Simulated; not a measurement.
Theory: DFT PBE, scalar-relativistic, plane waves, PAW. Cutoff 420 eV, Γ-centred meshes of about 0.25 Å⁻¹ or finer for metals and 0.3 Å⁻¹ for insulators (2π included), Gaussian smearing. No spin polarisation.

Temperature and zero-point effects are left out.

Two forms of Si2Sn5 were relaxed alike.

A. Space group P4mm (No. 99), tetragonal, a = 4.620 Å, c = 8.492 Å. Si on its first site has 8 Sn at 2.89–3.01 Å; Si on its second site is surrounded by 4 Sn at 2.97 Å, 4 Sn at 3.33 Å and 4 Sn at 3.75 Å; Sn on a site of symmetry 2mm has 2 Si at 3.01 Å, 6 Sn at 3.26–3.27 Å, 1 Sn at 3.66 Å and 2 Si at 3.75 Å; Sn on a second site of symmetry 2mm has 4 Si at 2.89–2.97 Å, 6 Sn at 3.27–3.43 Å and 1 Sn at 3.66 Å; around Sn on a site of symmetry 4mm lie 8 Sn at 3.26–3.43 Å and 4 Si at 3.33 Å.

B. Space group I4/mmm (No. 139), tetragonal, a = 7.988 Å, c = 5.513 Å. Si has 2 Si at 2.76 Å, 4 Sn at 2.88 Å and 10 Sn at 3.98–3.99 Å; Sn on a site of symmetry m2m has 2 Si at 2.88 Å, 2 Sn at 2.96 Å, 3 Sn at 3.22–3.37 Å and 2 Sn at 3.58 Å; around Sn on a site of symmetry 4/mmm lie 4 Sn at 3.37 Å, 8 Sn at 3.58 Å and 4 Si at 3.99 Å.

Question: Which would you expect to be lower, and how large is the difference?

Answer: B is lower, by 20 meV/atom. A has space group P4mm (No. 99), 25.9 Å³/atom and no gap on its mesh; B has space group I4/mmm (No. 139), 25.1 Å³/atom and no gap. Counting Sn atoms around Si (those within 1.25 times the shortest such distance or 1.15 times the sum of covalent radii; a plus sign parts nearer from farther groups; the shortest distance is added where it exceeds 1.18 times the sum of covalent radii; a slash parts the counts of unlike sites), A has Si 4+4 from 3.0 Å/8 and B has Si 4. The denser one is the lower, and pressure would at first widen the difference. Even the lower one lies +0.29 eV/atom against the reference forms of the elements (uncorrected), so neither is stable at this level. Both come from trial cells of a structure search.

For metals, differences of a few meV/atom aren't resolved. B has imaginary phonons (to 30i cm⁻¹ on its k mesh, which matters in a metal), so it may be a saddle point. Other cells relaxed within their symmetry can be saddle points.

B is favoured over A, but the preference is small beside the cost of forming either from the elements. Silicon and tin share a group and differ little in electronegativity, so mixing them brings little ionic stabilisation to offset their size mismatch and the loss of silicon's strong tetrahedral network. In both cells the Si–Sn contacts are well beyond a normal single bond, and even the Si–Si contacts of 2.76 Å in B are stretched and weak. Bonding is therefore probably delocalised over many contacts, in keeping with the absence of a gap, rather than built from localised sp³ pairs. B's advantage may come from these Si–Si contacts together with its shorter Sn–Sn contacts of 2.96 Å, though the energies aren't resolved into individual bonds.

The unfavourable formation energy fits the well-known tendency of silicon and tin to separate. Disordered, diamond-type Si–Sn alloys also tend to separate, but the size of the energy found here doesn't carry over to them, since tin there substitutes within a tetrahedral network and the balance of strain and bonding is different.

Wall times, where recorded: PBE cell relaxation (2 runs, 7 atoms), 2.6 to 2.8 min each on one thread; PBE phonon run, 6.6 min on 3 threads. They ran on Intel Xeon Platinum 8259CL (Skylake/Cascade Lake). Launch command of the longest: `dft run input.yaml --threads 3 --pin off --max-ram 7680MiB --backend cpu --events-out ev --progress --plain --runs-dir out`. This isn't a like-for-like benchmark. The hosts were shared, and the program was a development build.
